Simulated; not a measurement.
B2SbAs, ordered on the zincblende lattice (R3m) with 4 atoms a cell at its r2SCAN geometry, run in a plane-wave code at 3 levels of theory. Spin-unpolarised throughout. Whether this structure exists isn't addressed.

The r2SCAN input:
```yaml
crystal:
  lattice:
    - [1.7774494844, 1.0262109383, 5.812072161]
    - [-1.7774494844, 1.0262109383, 5.812072161]
    - [0.0, -2.0524218766, 5.812072161]
  atoms:
    - { symbol: As, position: [0.0013274926, 0.0013274926, 0.0013274926] }
    - { symbol: Sb, position: [0.4992616359, 0.4992616359, 0.4992616359] }
    - { symbol: B, position: [0.6299940888, 0.6299940888, 0.6299940888] }
    - { symbol: B, position: [0.1194167826, 0.1194167826, 0.1194167826] }
kpoints:
  mp_grid: { grid: [8, 8, 8] }
  band_path:
    path:
      - [0.0, 0.0, 0.0]
      - [-0.5, -0.5, -0.5]
      - [-0.5, -0.1874502307, -0.8125497693]
      - [-0.1874502307, 0.1874502307, -0.5]
      - [0.0, 0.0, -0.5]
      - [0.0, 0.3437251154, -0.3437251154]
      - [-0.3437251154, 0.0, -0.6562748846]
      - [-0.5, 0.0, -0.5]
      - [0.179688, -0.411458, -0.411458]
    npoints: 1
hamiltonian:
  xc: r2scan
scf:
  occupations: { method: fixed }
  n_extra_bands: 5
output:
  forces: true
  stress: true
  eigenvalues: true
```

Main results, then, where recorded, the levels near the gap in eV from the Fermi energy (columns number the bands from 0), one row a point of the path (Γ, T, H₂, H₀, L, S₀, S₂, F, (0.180, -0.411, -0.411)):
```
Crystal: 4 atoms, lattice volume = 63.609 Å³
Symmetry: 6 space group operations
Space group: R3m (ITA 160)
```
```
Basis set: ecut = 500 eV, 1665 PW (Γ), FFT grids on a1−a3, a2−a3, a3
k-points: 65 of 512 (time reversal used)
SCF 1 converged in 7 iterations: F = -11676.103701 eV  dr2 = 3.22e-8
Free energy (F): -11676.103701 eV
Fermi energy:    10.881858 eV
--- Forces (eV/Å), atoms counted from 1 ---
  atom   1  As      0.00000      0.00000    -0.00293
  atom   2  Sb      0.00000      0.00000      0.00013
  atom   3  B       0.00000      0.00000      0.00087
  atom   4  B       0.00000      0.00000      0.00188
--- Stress (GPa, compression-positive) ---
       -0.012621       0.000000       0.000000
        0.000000      -0.012621       0.000000
        0.000000       0.000000       0.018275
  P = ⅓ Tr σ = -0.0023 GPa (-0.023 kbar)
```
```tsv
band_14	band_15	band_16	band_17	band_18	band_19	band_20
-2.254	-0.338	0.000	0.000	1.576	2.947	2.947
-1.965	-1.965	-0.771	-0.771	1.610	3.344	3.926
-5.833	-5.520	-3.824	-3.228	2.360	2.569	5.770
-5.833	-5.520	-3.824	-3.228	2.360	2.569	5.770
-5.127	-4.718	-3.798	-2.897	1.648	2.550	5.144
-6.148	-5.318	-3.984	-3.231	2.031	3.870	4.504
-6.148	-5.318	-3.984	-3.231	2.031	3.870	4.504
-4.342	-4.335	-2.031	-1.911	0.937	1.249	2.321
-4.185	-4.169	-2.842	-1.938	0.839	1.783	2.899
```

r2SCAN gives an indirect gap of 0.84 eV, from Γ to k = (0.180, -0.411, -0.411); the least direct gap is 1.58 eV at Γ.

HSE06. Against the first input these blocks differ (the band path and keys that only write files left aside):
```yaml
kpoints:
  mp_grid: { grid: [6, 6, 6] }
hamiltonian:
  xc: hse06
```

```
Basis set: ecut = 420 eV, 1219 PW (Γ), FFT grids on a1−a3, a2−a3, a3
k-points: 32 of 216 (time reversal used)
SCF 1 stopped early in 4 iterations: F = -11651.479725 eV  dr2 = 3.32e-5
Exchange kernel: α = 0.2500, screened, ω = 0.2079 Å⁻¹, Wigner–Seitz truncation, v(0) = 1046.1995 eV·Å³, q-mesh 6×6×6
SCF 2 stopped early in 8 iterations: F = -11657.329617 eV  dr2 = 2.35e-7
hybrid outer 1: dexx = +8.841e-3 eV, tail = 6.55e-5 eV
SCF 3 converged in 4 iterations: F = -11657.329813 eV  dr2 = 2.26e-9
hybrid outer 2: dexx = +5.068e-7 eV, tail = 3.50e-8 eV, Δε = 1.43e-3 eV, ΔF = 8.16e-4 eV/Å
Free energy (F): -11657.329813 eV
Fermi energy:    10.598341 eV
--- Forces (eV/Å), atoms counted from 1 ---
  atom   1  As      0.00000      0.00000    -0.03105
  atom   2  Sb      0.00000      0.00000    -0.01093
  atom   3  B       0.00000      0.00000      0.00102
  atom   4  B       0.00000      0.00000      0.04096
--- Stress (GPa, compression-positive) ---
       -1.315894       0.000000       0.000000
        0.000000      -1.315894       0.000000
        0.000000       0.000000      -1.387081
  P = ⅓ Tr σ = -1.3396 GPa (-13.396 kbar)
```
```tsv
band_14	band_15	band_16	band_17	band_18	band_19	band_20
-2.306	-0.345	0.000	0.000	2.143	3.562	3.562
-1.993	-1.993	-0.776	-0.776	2.173	3.885	4.564
-6.064	-5.765	-3.954	-3.322	2.808	3.039	6.367
-6.064	-5.765	-3.954	-3.322	2.808	3.039	6.367
-5.329	-4.888	-3.910	-2.999	2.130	2.976	5.687
-6.414	-5.535	-4.122	-3.327	2.476	4.350	5.072
-6.414	-5.535	-4.122	-3.327	2.476	4.350	5.072
-4.493	-4.491	-2.081	-1.966	1.359	1.679	2.833
-4.331	-4.309	-2.912	-1.993	1.260	2.224	3.422
```

With HSE06 the valence top lies at Γ and the conduction bottom at k = (0.180, -0.411, -0.411), 1.26 eV higher; the smallest vertical gap, at Γ, is 2.14 eV. With the atoms held, the mean pressure is -1.3 GPa (compression positive). (The program warns that its thresholds are loose for a hybrid's stress.)

PBE0. Against the first input these blocks differ (the band path and keys that only write files left aside):
```yaml
kpoints:
  mp_grid: { grid: [6, 6, 6] }
hamiltonian:
  xc: pbe0
```

```
Basis set: ecut = 420 eV, 1219 PW (Γ), FFT grids on a1−a3, a2−a3, a3
k-points: 32 of 216 (time reversal used)
SCF 1 stopped early in 4 iterations: F = -11651.479533 eV  dr2 = 3.32e-5
SCF 2 stopped early in 7 iterations: F = -11656.600807 eV  dr2 = 2.07e-6
hybrid outer 1: dexx = +1.312e-2 eV, tail = 8.31e-5 eV
SCF 3 converged in 6 iterations: F = -11656.601059 eV  dr2 = 2.08e-10
hybrid outer 2: dexx = +1.220e-6 eV, tail = 3.34e-8 eV, Δε = 2.14e-3 eV, ΔF = 5.84e-3 eV/Å
Free energy (F): -11656.601059 eV
Fermi energy:    10.278111 eV
--- Forces (eV/Å), atoms counted from 1 ---
  atom   1  As      0.00000      0.00000    -0.02949
  atom   2  Sb      0.00000      0.00000    -0.01426
  atom   3  B       0.00000      0.00000    -0.00183
  atom   4  B       0.00000      0.00000      0.04556
--- Stress (GPa, compression-positive) ---
       -1.450583       0.000000       0.000000
        0.000000      -1.450583       0.000000
        0.000000       0.000000      -1.501272
  P = ⅓ Tr σ = -1.4675 GPa (-14.675 kbar)
```
```tsv
band_14	band_15	band_16	band_17	band_18	band_19	band_20
-2.341	-0.339	0.000	0.000	2.803	4.222	4.222
-2.022	-2.022	-0.798	-0.798	2.831	4.557	5.255
-6.157	-5.859	-4.010	-3.370	3.478	3.711	7.082
-6.157	-5.859	-4.010	-3.370	3.478	3.711	7.082
-5.411	-4.971	-3.964	-3.049	2.801	3.646	6.393
-6.514	-5.624	-4.183	-3.375	3.141	5.041	5.770
-6.514	-5.624	-4.183	-3.375	3.141	5.041	5.770
-4.551	-4.546	-2.109	-1.998	2.024	2.340	3.499
-4.385	-4.366	-2.955	-2.025	1.919	2.893	4.095
```

With PBE0 the valence top lies at Γ and the conduction bottom at k = (0.180, -0.411, -0.411), 1.92 eV higher; the smallest vertical gap, at Γ, is 2.80 eV. The mean pressure at these positions is -1.5 GPa, compression counted positive. The stress of a hybrid is loosely converged here.

The hybrids run on coarser meshes, which limits their stresses and small splittings of levels.

Totals of different functionals can't be compared.

No spin-orbit coupling is included; it can move band edges with weight on the heavy atoms by tenths of an eV.

Wall times with 4 atoms in the input: PBE band structure, 8.4 s; r2SCAN single point, 14 s; PBE relaxation, 28 s; r2SCAN relaxation, 51 s; HSE06 single point, 4 min; PBE0 single point, 4.1 min. They ran on 2 threads of Arm Neoverse V2. Launch command: `dft run input.yaml --threads 2 --pin off --max-ram 2211MiB --backend cpu --events-out ev --progress --plain --runs-dir out`. The times give a sense of scale, and aren't a controlled comparison. The hosts were shared with other jobs. The program was a development build.
